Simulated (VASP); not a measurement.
# MgSe: single point with r2SCAN

Crystal: MgSe.

```
CELL_PARAMETERS angstrom
0.00000 2.99617 2.99617
2.99617 0.00000 2.99617
2.99617 2.99617 0.00000
ATOMIC_POSITIONS crystal
Mg 0.00000 0.00000 0.00000
Se 0.25000 0.25000 0.25000
```

The cell was built by a generator and needn't be a form met in nature.

```
Program                : VASP 6.6.1
Task                   : single point
Functional             : r2SCAN
Potentials or basis    : VASP PAW PBE potentials, release 64 (Mg, Se)
Cutoff                 : 520 eV
k mesh                 : 7 × 7 × 7
Occupations            : gaussian, width 0.03 eV
Spin                   : no spin polarisation
Further INCAR settings : ALGO = Normal; EDIFF = 1e-06
```

- Pressure: -1.3 GPa
- Band gap on the k mesh: 3.21 eV, direct

Levels at points of the mesh, in eV from the valence-band top:
```
           k point  band 2  band 3  band 4  band 5  band 6  band 7
(0.00, 0.00, 0.00)    0.00    0.00    0.00    3.21    7.71    7.71
```

Run time: 37 s on 1 thread of AMD EPYC 9R45 96-Core Processor (Zen 5), on a shared host, peak memory 0.16 GiB.

Caveat: the PAW data sets were made with another functional, which shifts forces and pressure a little. r2SCAN opens gaps a little over a GGA but as a rule still falls short of measured ones.
